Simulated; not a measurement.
**Two states of AlTlCo₂**

```
Tl Co Al
1.0
     5.70887    0.00000    0.00000
     2.76223    5.04112    0.00000
     0.00000    0.00000   12.81308
Tl Co Al
2 4 2
Direct
  0.59750 0.99977 0.25685
  0.08380 0.01563 0.26216
  0.07701 0.51884 0.21085
  0.75083 0.15104 0.05913
  0.58161 0.52828 0.33005
  0.42035 0.82864 0.05986
  0.33909 0.49813 0.06390
  0.84535 0.50091 0.05943
```

The numbers come from plane-wave PAW DFT: r2SCAN, 500 eV, 4×4×1 Γ-centred k points, fermi-dirac occupations (width 0.1 eV). Nothing was relaxed.

State A: Co3 up, Co4 up, Co5 up, Co6 up (collinear spin). State B: Co3 up, Co4 down, Co5 up, Co6 down (collinear spin).

Question: Compare the two self-consistent states.

Answer: State B is lower by 2.7 meV an atom at zero smearing. So small a gap isn't resolved on this mesh where a state is a metal.

| state | free energy (meV/atom) | largest moment in a small sphere (μB) | net moment (μB/cell) | gap on mesh (eV) | pressure (GPa) | largest force (eV/Å) |
| --- | --- | --- | --- | --- | --- | --- |
| A | 2.5 | 2.14 | 7.27 | metal | -0.9 | 3.06 |
| B | 0.0 | 2.10 | 0.32 | metal | -1.0 | 2.97 |

Origin: a slab in vacuum, so it need not be a known compound. Caveats: the exchange-correlation potential is rough where the density is thin; the k mesh is coarse if the cell is a metal; atoms or cell far from equilibrium; stress is the mean over slab and vacuum.

Run times: of two timed runs behind this (inputs of 8 atoms), the shorter took 6.3 min of wall time and the longer 6.5 min, on one thread (processor not recorded). The program was a development build.
